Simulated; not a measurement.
# IrS (P1): convergence with smearing width

Aim: find how far smearing width must go before the results for IrS settle, at r2SCAN. This setting moves, with any that are tied to it; all else stays.

Everything below comes from runs of the program. Logs are shortened: lines on timing, memory, paths and dates and some standing lists are left out, and cuts for length are marked.

## (1) The cell of the first run

The typed cell holds 2 atoms: a = 3.779 Å, b = 3.779 Å, c = 3.779 Å, α = 60.00°, β = 60.00°, γ = 60.00°.

The cell was built by a generator and needn't be a form met in nature.

The cell isn't the ideal one: atoms moved at random, drawn with an rms of 0.05 Å.

## (2) With smearing width 0.3 eV

input.yaml reads:

```yaml
crystal:
  lattice:
    - [0.0, 2.67210594, 2.67210594]
    - [2.67210594, 0.0, 2.67210594]
    - [2.67210594, 2.67210594, 0.0]
  atoms:
    - { symbol: Ir, position: [-0.013777, -0.007551, 0.007461] }
    - { symbol: S, position: [0.505281, 0.496465, 0.506748] }
hamiltonian:
  xc: r2scan
  pseudopotentials: { kind: nc, accuracy: stringent }
kpoints:
  mp_grid: { grid: [6, 6, 6] }
scf:
  occupations: { method: fermi_dirac, width: 0.3 }
output:
  forces: true
  stress: true
  eigenvalues: true
```

Potentials or basis: PseudoDojo stringent (PBE files).

On the command line:

```bash
$ dft run input.yaml --threads 2 --pin off --max-ram 5632MiB --backend cpu --events-out ev --progress --plain --runs-dir out
```

It took 18 s on 2 threads of Intel Xeon Platinum 8259CL at 2.50GHz (Skylake/Cascade Lake), shared host; peak memory 0.65 GiB.

Results:

```
Free energy            : -3478.2782 eV
Pressure               : -24.1 GPa
Largest force          : 0.318 eV/Å
Band gap on the k mesh : none (metal or under the smearing width)
```

## (3) With smearing width 0.2 eV

Changes to input.yaml since step 2:

```diff
@@ -14,3 +14,3 @@
 scf:
-  occupations: { method: fermi_dirac, width: 0.3 }
+  occupations: { method: fermi_dirac, width: 0.2 }
 output:
```

Potentials or basis: PseudoDojo stringent (PBE files).

On the command line:

```bash
$ dft run input.yaml --threads 2 --pin off --max-ram 5632MiB --backend cpu --events-out ev --progress --plain --runs-dir out
```

It took 17 s on 2 threads of Intel Xeon Platinum 8259CL at 2.50GHz (Skylake/Cascade Lake), shared host; peak memory 0.65 GiB.

Results:

```
Free energy            : -3478.0975 eV
Pressure               : -25.4 GPa
Largest force          : 0.388 eV/Å
Band gap on the k mesh : none (metal or under the smearing width)
```

## (4) With smearing width 0.15 eV

Changes to input.yaml since step 3:

```diff
@@ -14,3 +14,3 @@
 scf:
-  occupations: { method: fermi_dirac, width: 0.2 }
+  occupations: { method: fermi_dirac, width: 0.15 }
 output:
```

On the command line:

```bash
$ dft run input.yaml --threads 2 --pin off --max-ram 5632MiB --backend cpu --events-out ev --progress --plain --runs-dir out
```

It took 17 s on 2 threads of Intel Xeon Platinum 8259CL at 2.50GHz (Skylake/Cascade Lake), shared host; peak memory 0.64 GiB.

Results:

```
Free energy            : -3478.0375 eV
Pressure               : -25.9 GPa
Largest force          : 0.421 eV/Å
Band gap on the k mesh : none (metal or under the smearing width)
```

## (5) With smearing width 0.1 eV

Changes to input.yaml since step 4:

```diff
@@ -14,3 +14,3 @@
 scf:
-  occupations: { method: fermi_dirac, width: 0.15 }
+  occupations: { method: fermi_dirac, width: 0.1 }
 output:
```

On the command line:

```bash
$ dft run input.yaml --threads 2 --pin off --max-ram 5632MiB --backend cpu --events-out ev --progress --plain --runs-dir out
```

It took 19 s on 2 threads of Intel Xeon Platinum 8259CL at 2.50GHz (Skylake/Cascade Lake), shared host; peak memory 0.64 GiB.

What came out:

```yaml
Free_energy: -3477.9977 eV
Pressure: -26.2 GPa
Largest_force: 0.446 eV/Å
Band_gap_on_the_k_mesh: none (metal or under the smearing width)
```

## (6) With smearing width 0.05 eV

Changes to input.yaml since step 5:

```diff
@@ -14,3 +14,3 @@
 scf:
-  occupations: { method: fermi_dirac, width: 0.1 }
+  occupations: { method: fermi_dirac, width: 0.05 }
 output:
```

Potentials or basis: PseudoDojo stringent (PBE files).

On the command line:

```bash
$ dft run input.yaml --threads 2 --pin off --max-ram 5632MiB --backend cpu --events-out ev --progress --plain --runs-dir out
```

Wall time 19 s (2 threads of Intel Xeon Platinum 8259CL at 2.50GHz (Skylake/Cascade Lake), shared host); peak memory 0.65 GiB.

It converged, with:

| Item | Value |
| --- | --- |
| Free energy | -3477.9741 eV |
| Pressure | -26.2 GPa |
| Largest force | 0.453 eV/Å |
| Band gap on the k mesh | none (metal or under the smearing width) |

## (7) With smearing width 0.025 eV

Changes to input.yaml since step 6:

```diff
@@ -14,3 +14,3 @@
 scf:
-  occupations: { method: fermi_dirac, width: 0.05 }
+  occupations: { method: fermi_dirac, width: 0.025 }
 output:
```

On the command line:

```bash
$ dft run input.yaml --threads 2 --pin off --max-ram 5632MiB --backend cpu --events-out ev --progress --plain --runs-dir out
```

Wall time 19 s (2 threads of Intel Xeon Platinum 8259CL at 2.50GHz (Skylake/Cascade Lake), shared host); peak memory 0.64 GiB.

It converged, with:

```
Free energy            : -3477.9671 eV
Pressure               : -26.2 GPa
Largest force          : 0.450 eV/Å
Band gap on the k mesh : none (metal or under the smearing width)
```

## (8) With smearing width 0.01 eV

Changes to input.yaml since step 7:

```diff
@@ -14,3 +14,3 @@
 scf:
-  occupations: { method: fermi_dirac, width: 0.025 }
+  occupations: { method: fermi_dirac, width: 0.01 }
 output:
```

On the command line:

```bash
$ dft run input.yaml --threads 2 --pin off --max-ram 5632MiB --backend cpu --events-out ev --progress --plain --runs-dir out
```

Run time: 18 s. Hardware: 2 threads of Intel Xeon Platinum 8259CL at 2.50GHz (Skylake/Cascade Lake), shared host; peak memory 0.64 GiB.

It converged, with:

| Item | Value |
| --- | --- |
| Free energy | -3477.9641 eV |
| Pressure | -26.2 GPa |
| Largest force | 0.456 eV/Å |
| Band gap on the k mesh | none (metal or under the smearing width) |

## (9) With smearing width 0.005 eV

Changes to input.yaml since step 8:

```diff
@@ -14,3 +14,3 @@
 scf:
-  occupations: { method: fermi_dirac, width: 0.01 }
+  occupations: { method: fermi_dirac, width: 0.005 }
 output:
```

Potentials or basis: PseudoDojo stringent (PBE files).

On the command line:

```bash
$ dft run input.yaml --threads 2 --pin off --max-ram 5632MiB --backend cpu --events-out ev --progress --plain --runs-dir out
```

Output:

```text
Warning: The stringent table, which hamiltonian.pseudopotentials names, holds the potential of the library's standard table for Ir, S (one content_sha256, or a second file that the publisher made of the same generator input, which states another). The run takes no other species from the library, so that hamiltonian.pseudopotentials.accuracy: standard would change no potential of it. The deck needs no change, but a comparison with a run at hamiltonian.pseudopotentials.accuracy: standard does not test the potential of Ir, S. With hamiltonian.pseudopotentials.accuracy and source left out a run reads another potential of Ir, S, from this project's own files. To test it, run on another potential, such as that of hamiltonian.pseudopotentials: {kind: paw}
Warning: hamiltonian.xc reads the kinetic-energy density τ on the library's norm-conserving files, and those of Ir, S were made for PBE. This build holds files of Ir, S that were made for r²SCAN, which a deck under this functional can read where it names no table (hamiltonian.pseudopotentials.accuracy or source), types no xc_functional and has no exact exchange, max_exx_coeff or level of output.embedding that keeps them out. To compare such runs, type hamiltonian.pseudopotentials: {kind: paw, frozen_core: stored} on both or, where PAW refuses one, {kind: nc, accuracy: standard}
Warning: RAYON_NUM_THREADS=2 ignored (pool sized by the plan → 2); use --threads N
Engine: dft, x86_64-unknown-linux-gnu
Pseudopotentials: kind: nc
Pseudopotential: Ir, nc, valence charge 17, recommended cutoff 925.187132 eV (normal), Ir.nc.paw (PseudoDojo's, or run here from an input of PseudoDojo's; its table is named by hamiltonian.pseudopotentials.accuracy)
Pseudopotential: S, nc, valence charge 6, recommended cutoff 770 eV (normal), S.nc.paw (PseudoDojo's, or run here from an input of PseudoDojo's; its table is named by hamiltonian.pseudopotentials.accuracy)
Functional definition: r2SCAN
  parameter k0 = 0.174
  parameter k1 = 0.065
  parameter a1 = 4.9479
  exchange = r2scan_x(k0 = k0, k1 = k1, a1 = a1)
  correlation = r2scan_c
Crystal: 2 atoms, lattice volume = 38.158 Å³
Basis set: ecut = 925.187132 eV, 2421 PW (Γ), exchange–correlation on 160×160×160 points (64 copies of the dense FFT grid, shifted against one another)
Bands: 16, of which v1, the nominal top of the filled ones, is band 12 counted from 1 (11 counted from 0)
Symmetry: 1 space group operations
Space group: P1 (ITA 1), of the structure as read, at distance tolerance 3.4e-5 Å
k-points: 112 of 216 (time reversal used)
Non-local potential: Ir, projectors of the file, l = 0: 2, l = 1: 2, l = 2: 2, l = 3: 2
Non-local potential: S, projectors of the file, l = 0: 2, l = 1: 2, l = 2: 2
Initial density: superposition of atomic densities (chi_scale 0.1, normalization cell, long waves kept (reshape's long-wave potential 0.00 eV rms))
Initial wavefunctions: pseudopotential atomic-orbital guess
Functional: x = r2scan, c = r2scan; τ floored in thin density (d = 2e-4 eV/Å³)
[... 11 lines left out ...]
SCF converged after 9 iterations
Free energy (F): -3477.963223 eV
Harris-Foulkes:  -3477.963223 eV  (|F-HF|=2.35e-8)
Internal energy: -3477.962476 eV  (E = F + TS)
E sigma→0 (E₀):  -3477.962849 eV
Entropy (-TS):   -0.000748 eV (-0.374 meV/atom)
Fermi energy:    11.794377 eV
--- Per-component energies (eV) ---
  E_band       = -275.984216
  E_kinetic    = 986.264265
  E_local      = -2338.619933  (includes V_loc(G=0)·N_el)
  E_nonlocal   = 200.998820
  E_hartree    = 705.104273
  E_xc         = -725.257852
  E_vxc        = -565.146648  (∫ρ·V_xc dr)
  E_vtau       = 30.303537  (kinetic-family band-sum trace: ∫τ·v_τ [+ j·A + Jᵃ·Aᵃ] dr)
  E_ewald      = -2306.452050
  E_smearing   = -0.000748  (= −TS)
  E_closure    = -0.000000  (closes the sum)
  Σ components = -3477.963223   (vs F -3477.963223, Δ=0.00e0)
--- Forces (eV/Å), atoms counted from 1 ---
  atom   1  Ir    -0.05017529    -0.28291820    -0.36152612
  atom   2  S      0.05017677     0.28292989     0.36154053
  max |Σ_I F_I| component: 1.44e-5 eV/Å
--- Stress (GPa, compression-positive) ---
      -26.350709       0.030778       0.031042
        0.030778     -26.131777       0.189122
        0.031042       0.189122     -25.980351
  P = ⅓ Tr σ = -26.1543 GPa (-261.543 kbar)
--- Band table (eV; the first three rows and the last of 112) ---
  k-point 0: bands = ["-82.0073", "-37.7563", "-37.7480", "-37.7388", "-3.1709", "9.4963", "9.5250", "9.5773", "9.9157", "10.0051", "10.1752", "10.2904", "10.3821", "13.1889", "23.0715", "23.7141"]
  k-point 1: bands = ["-82.0072", "-37.7592", "-37.7489", "-37.7405", "-2.9061", "7.7717", "8.3532", "8.4169", "10.1524", "10.1683", "10.4500", "11.9167", "11.9602", "14.8479", "21.1026", "22.5771"]
  k-point 2: bands = ["-82.0070", "-37.7660", "-37.7504", "-37.7430", "-2.2840", "5.7470", "7.3714", "7.3814", "10.7038", "10.7161", "10.9742", "13.8172", "13.8240", "16.4122", "19.3249", "20.1256"]
  k-point 111: bands = ["-82.0070", "-37.7648", "-37.7564", "-37.7438", "-1.9028", "4.8613", "7.0088", "7.0269", "11.0319", "11.0336", "11.3891", "14.8351", "14.8760", "15.8971", "18.8275", "18.8311"]
```

Run time: 18 s. Hardware: 2 threads of Intel Xeon Platinum 8259CL at 2.50GHz (Skylake/Cascade Lake), shared host; peak memory 0.65 GiB.

What came out:

```yaml
Free_energy: -3477.9632 eV
Pressure: -26.2 GPa
Largest_force: 0.462 eV/Å
Band_gap_on_the_k_mesh: none (metal or under the smearing width)
```

## (10) Summary

```
smearing width  energy less the tightest run, at zero smearing (meV/atom)  pressure (GPa)  largest force (eV/Å)  SCF cycles  CPU time (s)  peak memory (GiB)
        0.3 eV                                                       5.91          -24.13                 0.318           8            36               0.65
        0.2 eV                                                       3.10          -25.43                 0.388           8            33               0.65
       0.15 eV                                                      -0.14          -25.90                 0.421           8            34               0.64
        0.1 eV                                                      -1.98          -26.16                 0.446           8            37               0.64
       0.05 eV                                                      -1.40          -26.20                 0.453           8            38               0.65
      0.025 eV                                                      -0.71          -26.19                 0.450           8            37               0.64
       0.01 eV                                                      -0.15          -26.17                 0.456           8            35               0.64
      0.005 eV                                                       0.00          -26.15                 0.462           9            35               0.65
```

Against the tightest run, the energy stays within 1 meV/atom from 0.025 eV on; the pressure stays within 0.1 GPa from 0.1 eV on. Not settled before the last step: the largest force (to 0.005 eV/Å). Narrower smearing needs a denser k mesh, so at a fixed mesh the narrowest width isn't the most accurate. The tightest run that finished is the yardstick and may itself not be fully converged.

Caveats: the meta-GGA runs on potentials made for a GGA; the potentials were made for another functional, which shifts forces and pressure.
